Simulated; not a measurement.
A crystal relaxed with r2SCAN in a plane-wave code has space group Amm2 (No. 38) and a = 3.994 Å, b = 8.000 Å, c = 11.305 Å.

```tsv
atom	site	x	y	z
Xx	2a	0.0000	0.5000	0.5004
Xx	4e	0.5000	0.7485	0.2497
Sb	2a	0.0000	0.5000	0.0008
Al	2b	0.5000	0.5000	0.3767
Al	4d	0.0000	0.7646	0.1317
Al	2b	0.5000	0.5000	0.8592
```

With r2SCAN the valence top lies at Γ and the conduction bottom at T, 0.71 eV higher; the smallest vertical gap, at Γ, is 0.86 eV. With HSE06 the valence top lies at Γ and the conduction bottom at T, 1.03 eV higher; the smallest vertical gap, at Γ, is 1.17 eV. The PBE gap is indirect, 0.45 eV (Γ to T), below the direct gap of 0.57 eV at Γ. Meshes: r2SCAN 6×4×4, HSE06 4×2×2, PBE 6×4×4. r2SCAN's ε∞ is 8.1 along x and y, 8.2 along z.

**Question.** Which element is Xx?
A. N
B. As
C. P
D. Bi

**Answer.** C. Xx is P: Al4SbP3, ordered on the zincblende lattice (Amm2) with 8 atoms a cell. Around P lie 4 Al at 2.40–2.44 Å; around P lie 4 Al at 2.36–2.45 Å; around Sb lie 4 Al at 2.56–2.58 Å; around Al lie 4 P at 2.44–2.45 Å; around Al lie 3 P at 2.40 Å and 1 Sb at 2.58 Å; around Al lie 2 P at 2.36 Å and 2 Sb at 2.56 Å.

No spin polarisation and no zero-point or thermal motion; the cell was built from a prototype and may be hypothetical.

Spin-orbit coupling is left out, which matters wherever the heavy atoms make up the band edges.

The meshes of the hybrids are coarse, so their gaps aren't converged to the digits shown.

For a response run the program warns that the ground state's bands aren't all converged, so ε∞ carries an extra error.

Timing: 7 timed runs behind this (inputs of 8 atoms) took 12 to 68 s of wall time each (median 26 s), on 2 threads of AMD EPYC 7R13 (Zen 3), plus one NVIDIA H100 GPU for 3 of the runs. For example: r2SCAN single point, 12 s on 2 threads; PBE band structure, 15 s on 2 threads; PBE relaxation, 32 s on 2 threads; r2SCAN relaxation, 36 s on 2 threads. The times give a sense of scale, and aren't a controlled comparison. The hosts were shared, so the times are rough. The program was a development build.
